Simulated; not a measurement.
Level of theory: DFT PBE, scalar-relativistic, plane waves, PAW. All cells share a 420 eV cutoff and Γ-centred k meshes spaced at most about 0.3 Å⁻¹ (about 0.25 or finer for metals, 2π included). No spin polarisation.

All energies are static (0 K, no zero-point motion).

Compare these two cells of LaZr₄O₃, each relaxed at this level.

A.

Space group P-3m1 (No. 164). a = 3.327 Å, b = 3.327 Å, c = 13.635 Å, α = 90.00°, β = 90.00°, γ = 120.00°
| atom | site | symmetry | x | y | z |
| --- | --- | --- | --- | --- | --- |
| La | 1a | -3m. | 0.0000 | 0.0000 | 0.0000 |
| Zr | 2d | 3m. | 0.3333 | 0.6667 | 0.5957 |
| Zr | 2d | 3m. | 0.3333 | 0.6667 | 0.2154 |
| O | 1b | -3m. | 0.0000 | 0.0000 | 0.5000 |
| O | 2d | 3m. | 0.3333 | 0.6667 | 0.8784 |

B.

Space group P-3m1 (No. 164). a = 3.212 Å, b = 3.212 Å, c = 14.447 Å, α = 90.00°, β = 90.00°, γ = 120.00°
```tsv
atom	site	symmetry	x	y	z
La	1a	-3m.	0.0000	0.0000	0.0000
Zr	2d	3m.	0.6667	0.3333	0.4004
Zr	2d	3m.	0.6667	0.3333	0.7940
O	2c	3m.	0.0000	0.0000	0.3090
O	1b	-3m.	0.0000	0.0000	0.5000
```

Question: Which form is favoured at zero pressure, and by what margin per atom?

Answer: A is lower, by 255 meV/atom. A has space group P-3m1 (No. 164), 16.3 Å³/atom and no gap on its mesh; B has space group P-3m1 (No. 164), 16.1 Å³/atom and no gap. Counting O atoms around La and Zr (those within 1.25 times the shortest such distance or 1.15 times the sum of covalent radii; a plus sign parts nearer from farther groups; the shortest distance is added where it is long for a bond; a slash parts the counts of unlike sites), A has La 6, Zr 3 and B has La 2+12 from 4.5 Å, Zr 3/6. In A, around La lie 6 O at 2.54 Å, 6 La at 3.33 Å and 6 Zr at 3.51 Å; Zr on its first site is surrounded by 3 O at 2.32 Å and 12 Zr at 3.21–3.33 Å; around O on a site of symmetry -3m lie 6 Zr at 2.32 Å; 2 more sites not described. In B, around La lie 6 La at 3.21 Å and 6 Zr at 3.51 Å; Zr on its first site is surrounded by 6 O at 2.28–2.35 Å and 9 Zr at 3.21–3.37 Å; O on a site of symmetry 3m has 6 Zr at 2.28–2.38 Å and 1 O at 2.76 Å; 2 more sites not described. Both come from invented guesses.

In P-3m1 at 16.3 Å³/atom, P-3m1 at 16.1 Å³/atom an odd number of electrons in the primitive cell allows no gap without spin; a larger cell or a magnetic state could open one. A magnetic state wasn't ruled out in cells without spin, among them P-3m1 at 16.3 Å³/atom, P-3m1 at 16.1 Å³/atom. Cells relaxed within their symmetry can be saddle points.

Form A is clearly favoured over B, and the main difference is where the oxygen sits. In A, lanthanum has six oxygen neighbours at 2.54 Å, an ordinary La–O bond length, whereas in B it lies between zirconium layers with no oxygen in bonding range. B does not lack metal–oxygen contacts overall: its oxygens are all bound to zirconium, so the preference reflects which metal is oxidised more than how many bonds form. Lanthanum is strongly electropositive and oxophilic, and mixes poorly with zirconium as a metal, so leaving it without oxide neighbours is probably the main penalty in B. Crowding of the oxygens, with an O–O contact of 2.76 Å, and the tighter in-plane La–La spacing may add to it.

Metallic character is expected at this composition, since oxygen can take up only part of the metal valence electrons and the rest remain largely in Zr d states. The ordering doesn't show that A would resist separation into lanthanum oxide and oxygen-containing zirconium.
